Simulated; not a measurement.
# Cs2TiBr6, a known structure type with other elements, at an estimated volume

```
CELL_PARAMETERS angstrom
0.00000 5.38759 5.38759
5.38759 0.00000 5.38759
5.38759 5.38759 0.00000
ATOMIC_POSITIONS crystal
Ti 0.00000 0.00000 0.00000
Cs 0.25000 0.25000 0.25000
Cs 0.75000 0.75000 0.75000
Br 0.77000 0.23000 0.23000
Br 0.23000 0.77000 0.23000
Br 0.23000 0.77000 0.77000
Br 0.77000 0.23000 0.77000
Br 0.23000 0.23000 0.77000
Br 0.77000 0.77000 0.23000
```

Level: r2SCAN, no spin polarisation; 500 eV; 4×4×4 Γ-centred mesh; methfessel-paxton occupations (width 0.1874 eV); the program, fixed geometry.

Task: What is the character of the valence top and the conduction bottom?

Result: Within 0.7 eV of the edges, the states project mainly on Br p (98 %) below the gap and on Ti d (81 %) and Br p (16 %) above it.

Task: How is the charge shared?

Result: Bader charges in e: Cs +0.87, Ti +1.96, Br -0.61. In the mean Ti gives up most and Br takes most.

Task: What is the band gap?

Result: The gap is 1.95 eV, indirect (the least direct gap found is 1.98 eV). A semilocal functional usually gives too small a gap.

Task: What does the stress say?

Result: The pressure is 1.4 GPa (compression positive), so with the atoms held at these fractions the cell would first expand.

Origin: a known structure type with other elements, at an estimated volume, so it need not be a known compound. Caveats: wide smearing.

Run time: the run behind this (9 atoms in its input) took 1.9 min of wall time on one thread (processor not recorded). The program was a development build.
